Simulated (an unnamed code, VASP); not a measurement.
**One calculation of AlN, two programs**

The input INCAR:

```
PREC = Accurate ; ENCUT = 520
EDIFF = 1E-6 ; ISMEAR = 0
SIGMA = 0.02 ; LREAL = False
LASPH = True ; NELM = 80
ALGO = Fast ; ISIF = 2
LWAVE = False ; LCHARG = False
LDIPOL = True ; IDIPOL = 3
DIPOL = 0.5 0.5 0.500 ; GGA = PE
IVDW = 12 ; NBANDS = 11
```

Contents of KPOINTS:

```
regular mesh
0
Gamma
  9 9 1
```

Contents of POSCAR:

```
AlN
1.0
    3.2270000000      0.0000000000      0.0000000000
   -1.6135000000      2.7946639780      0.0000000000
    0.0000000000      0.0000000000     28.0000000000
Al N
1 1
Direct
    0.3333333333      0.6666666667      0.5000000000
    0.6666666667      0.3333333333      0.5000000000
```

Input for the unnamed code:

```yaml
crystal:
  lattice:
    - [3.227, 0.0, 0.0]
    - [-1.6135, 2.794663978, 0.0]
    - [0.0, 0.0, 28.0]
  atoms:
    - { symbol: Al, position: [0.3333333333, 0.6666666667, 0.5] }
    - { symbol: "N", position: [0.6666666667, 0.3333333333, 0.5] }
  periodic: [true, true, false]
basis:
  ecutwfc: 420
kpoints:
  mp_grid: { grid: [9, 9, 1] }
hamiltonian:
  xc: pbe
  dispersion: d3bj
scf:
  occupations: { method: gaussian, width: 0.02 }
output:
  forces: true
  stress: true
  eigenvalues: true
```

Alike in both runs: task single point; functional PBE; dispersion D3(BJ); k mesh 9 × 9 × 1; occupations gaussian, width 0.02 eV; no spin polarisation.

```csv
,VASP,unnamed code
version,VASP 6.6.1,unnamed code
potentials or method,"VASP PAW PBE potentials, release 64 (Al, N)","scalar-relativistic, plane waves, PAW"
plane-wave cutoff (eV),520,420
valence electrons in the cell,8,8
```

|  | VASP | unnamed code | unnamed code less VASP |
| --- | --- | --- | --- |
| gap on the k mesh at the Fermi level (eV) | 2.58 | 2.58 | +0.001 |
| least direct gap on the mesh (eV) | 3.39 | 3.39 | 0.000 |

With one functional, cell and mesh, what is left measures potentials, basis and numerics.

A hybrid or GW would open this gap; PBE tends to underestimate it.

Cost of the runs:

- unnamed code: 3.6 s of wall time on 1 thread of an Arm Neoverse V1, started by `dft run input.yaml --threads 1 --pin off --max-ram 3072MiB --backend cpu --events-out ev --progress --plain --runs-dir out`.

Each time is that of a single run on a host shared with other jobs, which can slow it. A time includes anything else that the run computed. The unnamed code was a development build. These times show the scale of the cost.
